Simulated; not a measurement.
Method: DFT PBE, scalar-relativistic, plane waves, PAW. Settings: cutoff 420 eV, Γ-centred meshes spaced at most about 0.3 Å⁻¹, and about 0.25 Å⁻¹ or finer for metals (2π included), Gaussian smearing. No spin polarisation.

These are static total energies at zero pressure.

Two relaxed structures of W2Br3F2:

1.

Space group Pmmn:1 (No. 59). a = 4.835 Å, b = 14.535 Å, c = 7.195 Å, α = 90.00°, β = 90.00°, γ = 90.00°
```json
{"atom": "W", "site": "4e", "symmetry": "m..", "x": "0.5000", "y": "0.5772", "z": "0.1669"}
{"atom": "Br", "site": "4e", "symmetry": "m..", "x": "0.5000", "y": "0.8684", "z": "0.8016"}
{"atom": "Br", "site": "2a", "symmetry": "mm2", "x": "0.0000", "y": "0.0000", "z": "0.5022"}
{"atom": "F", "site": "4e", "symmetry": "m..", "x": "0.5000", "y": "0.6276", "z": "0.9209"}
```

2.

Space group Pmmn:1 (No. 59). a = 4.024 Å, b = 13.715 Å, c = 8.321 Å, α = 90.00°, β = 90.00°, γ = 90.00°
```csv
atom,site,symmetry,x,y,z
W,4e,m..,0.5000,0.4186,0.0676
Br,2a,mm2,0.5000,0.5000,0.3543
Br,4e,m..,0.5000,0.6505,0.7951
F,4e,m..,0.0000,0.3947,0.0860
```

Question: Which would you expect to be lower, and how large is the difference?

Answer: Cell 2 is lower, by 58 meV/atom. Cell 1 has space group Pmmn (No. 59), 36.1 Å³/atom and no gap on its mesh; cell 2 has space group Pmmn (No. 59), 32.8 Å³/atom and no gap. In cell 1, W has 1 F at 1.92 Å, 1 W at 2.25 Å and 3 Br at 2.55–2.63 Å; Br on a site of symmetry m is surrounded by 2 W at 2.55 Å; F has 1 W at 1.92 Å; 1 more site not described. In cell 2, around W lie 2 F at 2.04 Å, 1 W at 2.23 Å, 1 Br at 2.46 Å and 1 Br at 2.63 Å; Br on a site of symmetry mm2 is surrounded by 2 W at 2.63 Å; F is surrounded by 2 W at 2.04 Å; 1 more site not described. Both come from invented guesses.

Weakly bound directions are ill-defined at this level, which has no dispersion term (Pmmn at 36.1 Å³/atom, Pmmn at 32.8 Å³/atom), and this can change margins and order among such cells. Spin–orbit coupling, which can matter for W, is left out. A magnetic state wasn't ruled out in cells without spin, among them Pmmn at 36.1 Å³/atom, Pmmn at 32.8 Å³/atom. Cells relaxed within their symmetry can be saddle points.
